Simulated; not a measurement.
TlPt, a known structure type with other elements, at an estimated volume

```
Tl Pt
1.0
     2.80239    4.87246    0.00256
    -2.81804    4.88149    0.00330
    -0.00062    0.00280    4.65673
Tl Pt
3 3
Cartesian
  -0.1571 4.8013 4.4261
  -1.1711 7.3263 0.0732
  -1.4423 2.5377 4.6208
  0.0701 0.1589 0.1293
  -0.0928 3.2297 2.2821
  -0.0108 6.3406 2.2723
```

The numbers come from plane-wave PAW DFT: PBEsol, no spin polarisation, 420 eV, 4×4×4 Γ-centred k points, fermi-dirac occupations (width 0.1 eV). Nothing was relaxed.

- At the Fermi level: It is a metal, with about 3.5 states/eV a cell as the mean within 0.25 eV of the Fermi level, mostly Pt d (48 %), Tl p (29 %) and Pt s (14 %).
- Stress: The pressure is 9.4 GPa (compression positive), so with the atoms held at these fractions the cell would first expand; the forces are large, so a full relaxation may end otherwise. The principal stresses -0.7, 12.5, 16.3 GPa differ, so its shape would change too.
- Forces: The largest is on Tl2: 4.08 eV/Å, components (-3.72, 1.68, -0.21). It makes 153° with the line to a nearest neighbour, Tl3 at 2.54 Å, pointing away from it.
- Contacts: Tl–Tl at 2.54 Å: least valence density 0.51 e/Å³ and ELF 0.25 there. Tl–Pt at 2.63 Å: least valence density 0.47 e/Å³ and ELF 0.28 there. Pt–Pt at 3.11 Å: least valence density 0.22 e/Å³ and ELF 0.23 there. These are pseudo-fields; inside the PAW spheres they differ from the all-electron ones.
- Formation energy: 0.86 eV an atom against the elements' usual phases (free molecules for gases, crystals otherwise, with no correction for O₂ or N₂), so at this geometry it isn't bound against them. Relaxing would lower it.
- Charges: Bader charges in e: Tl +0.38, Pt -0.38. In the mean Tl gives up most and Pt takes most.

Origin: a known structure type with other elements, at an estimated volume, so it need not be a known compound. Caveats: the k mesh is coarse if the cell is a metal; atoms or cell far from equilibrium.

The run behind this (6 atoms in its input) took 87 s of wall time on one thread (processor not recorded). The program was a development build.
